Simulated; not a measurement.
ScAlN₂ as one 4-atom ordering (P4/mmm) on the rocksalt lattice, relaxed with r2SCAN in a PAW code. Space group P4/mmm (No. 123), tetragonal; a = 3.045 Å, c = 4.319 Å in the conventional setting, 10.01 Å³ an atom. Sc has 6 N at 2.15–2.16 Å; N has 4 Al at 2.15 Å and 2 Sc at 2.16 Å; Al has 6 N at 2.15–2.16 Å; N has 4 Sc at 2.15 Å and 2 Al at 2.16 Å.

The axes x, y and z are those of this cell:
```
CELL_PARAMETERS angstrom
3.04461 0.00000 0.00000
0.00000 3.04461 0.00000
0.00000 0.00000 4.31898
ATOMIC_POSITIONS crystal
Sc 0.00000 0.00000 0.00000
N 0.00000 0.00000 0.50000
Al 0.50000 0.50000 0.50000
N 0.50000 0.50000 0.00000
```

Unstrained: The PBE gap is direct at Γ: 0.713 eV. The r2SCAN gap is direct at Γ: 1.128 eV. HSE06 gives a direct gap of 1.838 eV at Γ. Meshes: PBE 8×8×6, r2SCAN 8×8×6, HSE06 6×6×4. Strains are changes of length per length, and xy shears are angles. After each strain the atoms were relaxed again with r2SCAN within the symmetry that the strain leaves, so tilts or polar shifts that break it weren't tested; points keep the names that they have in the unstrained zone. Note: simulated data, non-magnetic, for a generated structure that need not be the stable one.

(1) Estimate what epitaxial +4.55 % in the xy plane, free normal strain -2.79 % does to the gap.

(2) Apply xy shear, engineering strain (angle) -3.09 %. How far does the gap move, against the unstrained cell?

Results:

(1) PBE: the gap goes from 0.713 to 0.719 eV (+0.006 eV); with r2SCAN the top three valence levels at Γ, grouped 2+1 from the top over 43 meV, become 1+2 over 111 meV. r2SCAN: the gap goes from 1.128 to 1.147 eV (+0.019 eV). HSE06: the gap goes from 1.838 to 1.948 eV (+0.110 eV). The r2SCAN energy rises by 49.5 meV an atom.

(2) PBE: the gap goes from 0.713 to 0.664 eV (-0.049 eV); with r2SCAN the top three valence levels at Γ, grouped 2+1 from the top over 43 meV, become 1+1+1 over 101 meV. r2SCAN: the gap goes from 1.128 to 1.080 eV (-0.048 eV). HSE06: the gap goes from 1.838 to 1.813 eV (-0.025 eV). The r2SCAN energy rises by 4.3 meV an atom.

The meshes of the hybrids are coarse, so their gaps aren't converged to the digits shown.

The splittings at Γ are without spin-orbit coupling, which regroups them where it is of like size or larger.

Wall-clock times with 4 atoms in the input: PBE single point (2 runs), 1.1 to 1.4 s each on 4 threads; PBE band structure, 2 s on 2 threads; r2SCAN single point (3 runs), 2.4 to 3.7 s each on 2 to 4 threads; PBE relaxation, 7.9 s on 2 threads; r2SCAN relaxation, 13 s on 2 threads; HSE06 single point (3 runs), 32 to 60 s each on 2 to 4 threads. They ran on Arm Neoverse V1 (where recorded). Each time covers all that its run computed. Some hosts were shared with other jobs. The program was a development build.
